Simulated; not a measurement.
**TiTe (NiAs type): other levels of theory at one geometry**

Task: rerun one cell of TiTe (NiAs type) with changes to the functional, and weigh what each level gives against its time. This structure was made by substitution into a known type, so it needn't be the compound's stable form.

Computed with an electronic-structure code (DFT at several levels, plane waves, PAW, unless a step's input says otherwise).

5 further runs of the same task are left out: 1 for a known fault of the program, 4 that didn't finish. Runs told in other sessions of the task aren't counted.

## (1) The structure to begin with

It takes space group P6_3/mmc (No. 194, hexagonal). Conventional cell: a = 4.255 Å, b = 4.255 Å, c = 5.912 Å, α = 90.00°, β = 90.00°, γ = 120.00°. Around Ti (site symmetry -3m) lie 6 Te at 2.87 Å and 2 Ti at 2.96 Å. Around Te (site symmetry -6m2) lie 6 Ti at 2.87 Å.

As a file:

```
CELL_PARAMETERS angstrom
4.25475 0.00000 0.00000
-2.12738 3.68473 0.00000
0.00000 0.00000 5.91182
ATOMIC_POSITIONS crystal
Ti 0.00000 0.00000 0.00000
Ti 0.00000 0.00000 0.50000
Te 0.33333 0.66667 0.25000
Te 0.66667 0.33333 0.75000
```

An earlier run at PBE left this cell at 23.171 Å³/atom and 0.00 GPa (10×10×6 mesh), no gap, spin moments in the atoms' spheres Ti 0.94 μB.

Levels to run: PBEsol; LDA. Hardware: 2 threads of Arm Neoverse V2, shared host.

## (2) PBEsol

Input file input.yaml:

```yaml
crystal:
  lattice:
    - [4.2547544909, 0.0, 0.0]
    - [-2.1273772455, 3.684725476, 0.0]
    - [0.0, 0.0, 5.9118166144]
  atoms:
    - { symbol: Ti, position: [0.0, 0.0, 0.0], spin: 1.03 }
    - { symbol: Ti, position: [0.0, 0.0, 0.5], spin: 1.03 }
    - { symbol: Te, position: [0.3333333333, 0.6666666667, 0.25] }
    - { symbol: Te, position: [0.6666666667, 0.3333333333, 0.75] }
basis:
  ecutwfc: 420
  ecutrho_ratio: 4
kpoints:
  mp_grid: { grid: [10, 10, 6] }
hamiltonian:
  xc: pbesol
scf:
  occupations: { method: gaussian, width: 0.05 }
  lower_state_search: "off"
output:
  forces: true
  stress: true
  eigenvalues: true
  populations: true
magnetization:
  spin_polarized: true
checkpoint:
  read: start.run
  write: ck
  compress: false
  write_wavefunctions: false
  write_every: 100000
```

start.run holds the state of a PBE run on this cell.

Started as:

```bash
$ dft run input.yaml --threads 2 --pin off --max-ram 2662MiB --backend cpu --events-out ev --progress --plain --runs-dir out
```

Output, cut to the lines that bear on the results:

```text
Warning: checkpoint.read: hamiltonian.xc differs: saved pbe, current pbesol; the SCF iterates under this deck's functional from the saved state
Warning: RAYON_NUM_THREADS=2 ignored (pool sized by the plan → 2); use --threads N
[...]
Pseudopotentials: kind: paw
Pseudopotential: Ti, paw, valence charge 12, recommended cutoff 420 eV (normal), Ti.paw
Pseudopotential: Te, paw, valence charge 16, recommended cutoff 420 eV (normal), Te.paw
Functional definition: PBEsol
[...]
Crystal: 4 atoms, lattice volume = 92.683 Å³
Basis set: ecut = 420 eV, 1813 PW (Γ), exchange–correlation on 60×60×80 points (8 copies of the dense FFT grid, shifted against one another)
Bands: 35, of which v1, the nominal top of the filled ones, is band 28 counted from 1 (27 counted from 0)
Symmetry: 24 space group operations
Space group: P63/mmc (ITA 194), of the structure as read, at distance tolerance 4.5e-5 Å
Magnetic group: BNS 194.263 (UNI 1493), of the structure as read, at distance tolerance 4.5e-5 Å
k-points: 56 of 600
[...]
Starting moments: Σ|m| = 2.06 μB on 2 of 4 sites; this step starts from the density that it was given
[...]
SCF iter   1: F=—  HF=-18753.087018 eV  |F-HF|=—  |Δ(HF+E_count)|=         —  Δρ=3.50e-3 (↑3.50e-3 ↓1.62e-3)  dr2=2.08e-2  dr2_m=1.35e-3  M=2.311 μB ∫|m|=2.440 μB  β_m=0.30  ethr=3.63e-5  ⟨swp⟩=1.6  Hψ=21059  notcnv=0
[...]
spin=Collinear: Kerker preconditioning applied to the charge; magnetization (m = ρ↑ − ρ↓) channel mixes plain (no charge-response kernel on spin).
[...]
SCF iter   8: F=-18753.082232 eV  HF=-18753.082232 eV  |F-HF|=1.16e-9  |Δ(HF+E_count)|=   3.67e-9  Δρ=1.62e-6 (↑1.16e-6 ↓1.62e-6)  dr2=2.57e-9  dr2_m=1.31e-9  M=2.298 μB ∫|m|=2.423 μB  ethr=1.62e-10  ⟨swp⟩=2.1  Hψ=12571  notcnv=0
[...]
SCF converged after 8 iterations
Magnetization: 2.2975 μB (29.1488 up, 26.8512 down)
Absolute magnetization: 2.4263 μB (∫|ρ↑−ρ↓|, with the PAW one-centre terms)
Spin contamination: 0.0177 ħ² per cell (⟨S²⟩ above its minimum at these occupations)
Per-site moments (μB) at R_I (Å): [(0.9164829393182216, 1.1825635013509892), (0.9164829393182223, 1.1825635013509892), (-0.01997627773035401, 1.1825635013509892), (-0.019976277730353712, 1.1825635013509894)]
Free energy (F): -18753.082232 eV
[...]
E sigma→0 (E₀):  -18753.079764 eV
Entropy (-TS):   -0.004936 eV (-1.234 meV/atom)
Fermi energy:    12.407208 eV
[...]
--- Forces (eV/Å), atoms counted from 1 ---
  atom   1  Ti     0.00000000     0.00000000    -0.00000000
  atom   2  Ti     0.00000000     0.00000000     0.00000000
  atom   3  Te    -0.00000000    -0.00000000     0.00000000
  atom   4  Te     0.00000000     0.00000000     0.00000000
[...]
--- Stress (GPa, compression-positive) ---
       -3.731884       0.000000       0.000000
        0.000000      -3.731884       0.000000
        0.000000       0.000000      -3.752910
  P = ⅓ Tr σ = -3.7389 GPa (-37.389 kbar)
--- Band table (eV; the first three rows and the last of 112) ---
[...]
--- Löwdin populations: 4 sites ---
  site symbol       q [e]    m [muB]
     0     Ti     11.6134     1.1675
     1     Ti     11.6134     1.1675
     2     Te     16.2220    -0.0653
     3     Te     16.2220    -0.0653
  spilling = 0.005878 (of n_electrons = 56.000000)
```

It took 14 s on 2 threads of Arm Neoverse V2, shared host; peak memory 0.53 GiB.

Read off: volume 23.171 Å³/atom, pressure -3.74 GPa, no gap, spin moments in the atoms' spheres Ti 0.92 μB.

## (3) LDA

Changes to input.yaml since step 2:

```diff
@@ -16,3 +16,3 @@
 hamiltonian:
-  xc: pbesol
+  xc: lda
 scf:
```

start.run holds the state of a PBE run on this cell.

Started as:

```bash
$ dft run input.yaml --threads 2 --pin off --max-ram 2662MiB --backend cpu --events-out ev --progress --plain --runs-dir out
```

Output, cut to the lines that bear on the results:

```text
Warning: checkpoint.read: basis.xc_grid differs: saved 2, current 1 (points along each axis for each point of the dense box; where the key is left out runs that use forces, runs that use the stress, dielectric runs by a finite field, finite-displacement phonons, runs of [...]
Warning: checkpoint.read: hamiltonian.xc differs: saved pbe, current lda; the SCF iterates under this deck's functional from the saved state
Warning: RAYON_NUM_THREADS=2 ignored (pool sized by the plan → 2); use --threads N
[...]
[... 3 set-up lines as earlier in the session ...]
Functional definition: SPW92
[...]
Crystal: 4 atoms, lattice volume = 92.683 Å³
Basis set: ecut = 420 eV, 1813 PW (Γ)
Bands: 35, of which v1, the nominal top of the filled ones, is band 28 counted from 1 (27 counted from 0)
[... 2 set-up lines as earlier in the session ...]
[...]
Spin contamination: 0.0091 ħ² per cell (⟨S²⟩ above its minimum at these occupations)
Per-site moments (μB) at R_I (Å): [(0.7353698615125897, 1.1825635013509892), (0.7353698615125898, 1.1825635013509892), (-0.006872322511782407, 1.1825635013509892), (-0.006872322511782139, 1.1825635013509894)]
Free energy (F): -18557.215935 eV
[...]
E sigma→0 (E₀):  -18557.211837 eV
Entropy (-TS):   -0.008196 eV (-2.049 meV/atom)
Fermi energy:    12.240902 eV
[...]
--- Forces (eV/Å), atoms counted from 1 ---
  atom   1  Ti    -0.00000000     0.00000000    -0.00000000
  atom   2  Ti     0.00000000     0.00000000     0.00000000
  atom   3  Te    -0.00000000    -0.00000000     0.00000000
  atom   4  Te     0.00000000     0.00000000     0.00000000
[...]
--- Stress (GPa, compression-positive) ---
       -6.671192       0.000000       0.000000
        0.000000      -6.671192       0.000000
        0.000000       0.000000      -6.349884
  P = ⅓ Tr σ = -6.5641 GPa (-65.641 kbar)
--- Band table (eV; the first three rows and the last of 112) ---
[...]
--- Löwdin populations: 4 sites ---
  site symbol       q [e]    m [muB]
     0     Ti     11.6291     0.9274
     1     Ti     11.6291     0.9274
     2     Te     16.2110    -0.0397
     3     Te     16.2110    -0.0397
  spilling = 0.005713 (of n_electrons = 56.000000)
```

Run time: 14 s. Hardware: 2 threads of Arm Neoverse V2, shared host; peak memory 0.52 GiB.

In short: volume 23.171 Å³/atom, pressure -6.56 GPa, metallic, spin moments in the atoms' spheres Ti 0.74 μB.

## (4) The ladder

| level | mesh | gap on the mesh (eV) | pressure (GPa) | largest spin moment (μB) | time |
| --- | --- | --- | --- | --- | --- |
| PBE | 10×10×6 | metal | 0.0 | 0.94 | 61 s* |
| LDA | 10×10×6 | metal | -6.6 | 0.74 | 14 s |
| PBEsol | 10×10×6 | metal | -3.7 | 0.92 | 14 s |

Times are on 2 threads of Arm Neoverse V2, shared host; some runs start from a saved state, which makes them quicker. * Includes bands or densities of states.

The pressure runs from -6.6 GPa (LDA) to 0.0 GPa (PBE); a negative pressure means that level wants a smaller cell, a positive one a larger cell. Every level gives a metal. The runs with LDA and PBEsol read the same PAW datasets as PBE, not ones made for them. Total energies of different levels have different zeros and can't be compared.
